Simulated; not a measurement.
Computed with DFT PBE, scalar-relativistic, plane waves, PAW. Several structures of TePd₂Se₅ from a search were relaxed, and the powder pattern of one of them was computed from 10° to 70° in 2θ (λ = 1.5406 Å).

Cu Kα1 powder pattern (kinematic, no thermal factors).
2θ (°) (relative intensity): 11.99 (33), 18.02 (19), 24.11 (7), 26.64 (3), 27.32 (20), 29.30 (50), 32.35 (80), 36.23 (100), 36.51 (2), 40.75 (3), 42.87 (1), 45.76 (18), 47.03 (69), 47.45 (1), 48.71 (6), 49.37 (4), 50.76 (7), 51.19 (39), 53.53 (4), 55.24 (3), 56.38 (8), 56.98 (5), 58.23 (14), 60.77 (21), 60.96 (2), 62.94 (6), 63.11 (1), 65.51 (2), 67.71 (5)

Question: Which structure gives it?
A. Space group P-1 (No. 2), triclinic, a = 5.877 Å, b = 6.153 Å, c = 6.163 Å, α = 89.6°, β = 89.6°, γ = 82.7°. Te has 2 Se at 2.94 Å, 2 Pd at 3.08 Å, 2 Se at 3.44 Å and 2 Se at 3.69 Å; Pd on its first site is surrounded by 4 Se at 2.45–2.55 Å and 2 Te at 3.08 Å; Se on a site of symmetry 1 has 2 Pd at 2.44–2.45 Å, 2 Se at 2.48–2.62 Å, 4 Se at 3.37–3.63 Å and 1 Te at 3.69 Å; 3 more sites not described.
B. Space group P-6m2 (No. 187), hexagonal, a = 3.817 Å, c = 13.749 Å. Around Te lie 6 Se at 3.08 Å; Pd has 6 Se at 2.59–2.60 Å and 1 Se at 3.35 Å; Se on a site of symmetry 3m is surrounded by 3 Pd at 2.60 Å and 3 Te at 3.08 Å; 2 more sites not described.
C. Space group P-3m1 (No. 164), trigonal, a = 3.861 Å, c = 14.755 Å. Te has 6 Se at 2.82 Å; Pd has 3 Se at 2.51 Å and 3 Se at 2.73 Å; Se on a site of symmetry 3m has 3 Te at 2.82 Å; 2 more sites not described.

Answer: C. Its strongest line, at 2θ = 36.23°, has d = λ/(2 sin θ) = 2.477 Å and is the (1 0 4) reflection of the conventional P-3m1 cell with a = 3.861 Å, c = 14.755 Å. The others have their strongest lines at 14.5° (P-1); 33.4° (P-6m2). In energy it is the lowest of those shown.

These are computed cells and needn't be stable.

Cost: 3 of the runs behind this (PBE cell relaxation; inputs of 8 atoms) took 2.9 to 5.4 min of wall time each, on 1 to 4 threads of Arm Neoverse V2. Launch command of the longest: `dft run input.yaml --threads 1 --pin off --max-ram 2560MiB --backend cpu --events-out ev --progress --plain --runs-dir out`. The hosts were shared, so the times are rough. The program was a development build.
